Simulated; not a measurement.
**Structure search: one SiP7 candidate**

These are results of an electronic-structure code, DFT PBE, scalar-relativistic, plane waves, PAW, not measurements. Cutoff 420 eV, Gaussian smearing, Γ-centred meshes. Cell and atoms relax first on a coarse mesh, the cell is then made exact in the group found at 0.06 to 0.08 Å, and last on a converged mesh; the steps can't lower the symmetry of their start. No spin polarisation.

The guess for SiP7 was proposed by analogy with related compounds (R3m, No. 160). Its size is a guess.

```cif
data_structure
_symmetry_space_group_name_H-M 'R3m:H'
_symmetry_Int_Tables_number 160
_cell_length_a 6.6000
_cell_length_b 6.6000
_cell_length_c 11.8000
_cell_angle_alpha 90.000
_cell_angle_beta 90.000
_cell_angle_gamma 120.000
_cell_volume 445.14
loop_
_atom_site_label
_atom_site_type_symbol
_atom_site_symmetry_multiplicity
_atom_site_Wyckoff_symbol
_atom_site_fract_x
_atom_site_fract_y
_atom_site_fract_z
_atom_site_occupancy
Si1 Si 3 a 0.00000 0.00000 0.00000 1
P1 P 9 b 0.50000 0.50000 0.00000 1
P2 P 3 a 0.33333 0.66667 0.22867 1
P3 P 9 b 0.16667 0.83333 0.89500 1
```

The zero of energy is the elements' standard structures at the same level; no fitted shifts are applied. The references include black phosphorus.

Question: What does it relax into?

Answer: The symmetry stays R3m (No. 160). The volume per atom shrinks by 10.6 %, from 18.5 to 16.6 Å³. The shortest distance stays 2.27 Å (P–P). The ratio c/a of the conventional cell changes by a factor of 0.77. Conventional cell: a = 6.926 Å, c = 9.579 Å. Si has 3 P at 2.37 Å and 3 P at 2.78 Å; P on a site of symmetry m is surrounded by 3 P at 2.27–2.32 Å and 3 P at 2.84–2.90 Å; P on a site of symmetry 3m is surrounded by 3 P at 2.32 Å; around P on a second site of symmetry m lie 2 P at 2.27 Å, 1 Si at 2.37 Å, 1 Si at 2.78 Å and 2 P at 2.90 Å.

Space group R3m:H (No. 160). a = 6.926 Å, b = 6.926 Å, c = 9.579 Å, α = 90.00°, β = 90.00°, γ = 120.00°
```json
{"atom": "Si", "site": "3a", "symmetry": "3m", "x": "0.3333", "y": "0.6667", "z": "0.6833"}
{"atom": "P", "site": "9b", "symmetry": ".m", "x": "0.4986", "y": "0.5014", "z": "0.0050"}
{"atom": "P", "site": "3a", "symmetry": "3m", "x": "0.3333", "y": "0.6667", "z": "0.2177"}
{"atom": "P", "site": "9b", "symmetry": ".m", "x": "0.1689", "y": "0.8311", "z": "0.8881"}
```

Question: Give its energy and gap.

Answer:

- Formation energy: +0.03 eV/atom
- Gap on the 6×6×6 mesh of the 8-atom cell: 0 eV (a metal)

The formation energy is too near zero to say whether this cell lies below the elements.

The last run used Gaussian smearing of 0.10 eV. For metals, differences of a few meV/atom aren't resolved. An odd number of electrons in the primitive cell allows no gap without spin; a larger cell or a magnetic state could open one. The cell is a metal run without spin; a magnetic state may lie lower. The reference form of P is held partly by dispersion forces, which this level lacks. A later test with randomly moved atoms came back to the same energy, though modes that don't fit the test's cell weren't probed.

Time and hardware: of two of the runs behind this (PBE cell relaxation; inputs of 8 atoms), the shorter took 27 s of wall time and the longer 84 s, on one thread of Intel Xeon at 2.7 GHz. Launch command: `dft run input.yaml --threads 1 --pin off --max-ram 2560MiB --backend cpu --events-out ev --progress --plain --runs-dir out`. The hosts were shared, and the program was a development build.
